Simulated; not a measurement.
input.yaml

```yaml
crystal:
  lattice:
    - [-1.5077397317, 1.5077397317, 1.5077397317]
    - [1.5077397317, -1.5077397317, 1.5077397317]
    - [1.5077397317, 1.5077397317, -1.5077397317]
  atoms:
    - { symbol: Pd, position: [0.0, 0.0, 0.0] }
hamiltonian:
  xc: lda
  pseudopotentials:
    kind: paw
    paw:
      Pd: "pseudopotentials/Pd.paw"
basis:
  ecutwfc: 420
  fft_grid_basis: typed
kpoints:
  mp_grid: { grid: [16, 16, 16], shift: [0, 0, 0] }
magnetization:
  spin_polarized: false
scf:
  occupations: { method: fermi_dirac, width: 0.1 }
  lower_state_search: "off"
output:
  stress: true
```

Output

```
Warning: the record states the generating functional pbe (its physics header spells it `PBE`), which answers neither for hamiltonian.xc's functional nor for the lda family's — results may be inconsistent (PPs are generated against a specific XC)
Engine: dft, aarch64-unknown-linux-gnu
Pseudopotentials: kind: paw
Pseudopotential: Pd, paw, valence charge 18, recommended cutoff 420 eV (normal) 
Functional definition: SPW92
  exchange = slater_x
  correlation = pw_c
Crystal: 1 atoms, lattice volume = 13.710 Å³
Basis set: ecut = 420 eV, 249 PW (Γ)
Bands: 13, of which v1, the nominal top of the filled ones, is band 9 counted from 1 (8 counted from 0)
Symmetry: 48 space group operations
Space group: Im-3m (ITA 229), of the structure as read, at distance tolerance 2.4e-5 Å
k-points: 145 of 4096
Non-local potential: Pd, projectors of the file, l = 0: 2, l = 1: 2, l = 2: 2, l = 3: 1
PAW form: soft (Blöchl's): semilocal exchange-correlation on the pseudo side does not see the compensation charge
PAW frozen core: Pd, regenerated for the run's functional, and the local potential with it (the file was generated under x = pbe(κ = 0.804, μ = 0.2195149727645171), c = pbe(β = 0.06672455060314922))
PAW one-centre angular grid: Pd, 590 points (default); XC on 64 Gauss nodes
Initial density: superposition of atomic densities (neutral atoms: chi_scale 0, normalization atom), corrected by the library's trained network
Initial wavefunctions: pseudopotential atomic-orbital guess
Functional: x = slater, c = lda
SCF iter   1: F=—  HF=-6844.529341 eV  |F-HF|=—  |Δ(HF+E_count)|=         —  Δρ=1.23e-2  dr2=1.13e-2  ethr=1.77e-3  ⟨swp⟩=5.0  Hψ=10808  notcnv=0
SCF iter   2: F=—  HF=-6844.526655 eV  |F-HF|=—  |Δ(HF+E_count)|=   2.69e-3  Δρ=5.85e-3  dr2=2.22e-3  ethr=6.29e-5  ⟨swp⟩=2.5  Hψ=4002  notcnv=0
SCF iter   3: F=—  HF=-6844.525994 eV  |F-HF|=—  |Δ(HF+E_count)|=   6.61e-4  Δρ=2.82e-3  dr2=1.71e-4  ethr=1.24e-5  ⟨swp⟩=2.1  Hψ=2634  notcnv=0
SCF iter   4: F=—  HF=-6844.525954 eV  |F-HF|=—  |Δ(HF+E_count)|=   3.98e-5  Δρ=1.87e-4  dr2=1.01e-6  ethr=9.50e-7  ⟨swp⟩=1.0  Hψ=1885  notcnv=0
SCF iter   5: F=—  HF=-6844.525956 eV  |F-HF|=—  |Δ(HF+E_count)|=   1.54e-6  Δρ=1.55e-5  dr2=9.17e-9  ethr=5.61e-9  ⟨swp⟩=2.4  Hψ=3167  notcnv=0
SCF iter   6: F=-6844.525956 eV  HF=-6844.525956 eV  |F-HF|=2.55e-11  |Δ(HF+E_count)|=   3.79e-9  Δρ=1.37e-6  dr2=5.53e-11  ethr=5.10e-11  ⟨swp⟩=2.0  Hψ=5103  notcnv=0
SCF 1 converged in 6 iterations: F = -6844.525956 eV  dr2 = 5.53e-11
SCF converged after 6 iterations
Free energy (F): -6844.525956 eV
Harris-Foulkes:  -6844.525956 eV  (|F-HF|=2.55e-11)
Internal energy: -6844.487489 eV  (E = F + TS)
E sigma→0 (E₀):  -6844.506722 eV
Entropy (-TS):   -0.038467 eV (-38.467 meV/atom)
Fermi energy:    21.496996 eV
--- Per-component energies (eV) ---
  E_band       = -109.950672
  E_kinetic    = 515.811245
  E_local      = -1650.158869  (includes V_loc(G=0)·N_el)
  E_nonlocal   = 222.994638
  E_hartree    = 673.096069
  E_xc         = -168.636533
  E_vxc        = -212.584838  (∫ρ·V_xc dr)
  E_paw        = -3623.003010  (= ΣΔE_a)
  E_vpaw       = -332.205321  (= ΣTr[D̂ρ^β])
  E_aug_tail   = 0.000198  (compensation charges beyond the density's cutoff)
  E_ewald      = -2815.271961
  E_core_change = 0.680734  (= ΣΔE_core)
  E_smearing   = -0.038467  (= −TS)
  E_closure    = -0.000000  (closes the sum)
  Σ components = -6844.525956   (vs F -6844.525956, Δ=0.00e0)
--- Stress (GPa, compression-positive) ---
        9.999262      -0.000000       0.000000
       -0.000000       9.999262      -0.000000
        0.000000      -0.000000       9.999262
  P = ⅓ Tr σ = 9.9993 GPa (99.993 kbar)
```

Cost: the run behind this needed 0.7 s on 2 threads of Arm Neoverse V2. The host was shared with other jobs. The program was a development build.
